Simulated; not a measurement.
Computed with DFT PBE, scalar-relativistic, plane waves, PAW, and for the lanthanide a 4f-in-core norm-conserving potential. Settings: cutoff 660 eV, Γ-centred meshes spaced at most about 0.3 Å⁻¹, and about 0.25 Å⁻¹ or finer for metals (2π included), Gaussian smearing. No spin polarisation.

Temperature and zero-point effects are left out.

Question: Which of these relaxed structures of Pr4Hg is the lowest in energy?
A.

Space group Cmmm (No. 65). a = 9.615 Å, b = 10.599 Å, c = 3.637 Å, α = 90.00°, β = 90.00°, γ = 90.00°
```csv
atom,site,symmetry,x,y,z
Pr,4j,m2m,0.5000,0.7436,0.5000
Pr,4g,2mm,0.3209,0.0000,0.0000
Hg,2a,mmm,0.0000,0.0000,0.0000
```

B.

Space group Cmmm (No. 65). a = 8.455 Å, b = 11.578 Å, c = 3.788 Å, α = 90.00°, β = 90.00°, γ = 90.00°
| atom | site | symmetry | x | y | z |
| --- | --- | --- | --- | --- | --- |
| Pr | 4j | m2m | 0.5000 | 0.7318 | 0.5000 |
| Pr | 4g | 2mm | 0.2046 | 0.0000 | 0.0000 |
| Hg | 2c | mmm | 0.5000 | 0.0000 | 0.5000 |

C.

Space group P-3m1 (No. 164). a = 3.767 Å, b = 3.767 Å, c = 13.985 Å, α = 90.00°, β = 90.00°, γ = 120.00°
```csv
atom,site,symmetry,x,y,z
Pr,2d,3m.,0.3333,0.6667,0.8226
Pr,2d,3m.,0.3333,0.6667,0.3901
Hg,1a,-3m.,0.0000,0.0000,0.0000
```

Answer: C. The next of these, B, lies 148 meV/atom higher. Counting all near atoms (those within 1.25 times the shortest distance at each site; a plus sign parts nearer from farther groups; a slash parts the counts of unlike sites): C has Pr 12/3+9, Hg 6+6; B has Pr 1+6/2+7, Hg 6+2; A has Pr 1+7/2+6, Hg 6+2. All come from invented guesses.

These runs have no spin–orbit coupling, which can matter for Hg. Cells relaxed within their symmetry can be saddle points. Some structure types and database cells were kept out of the candidates from the start, so a known form may be missing.

The lanthanide is trivalent by construction, without f bands, f moments or other valences.
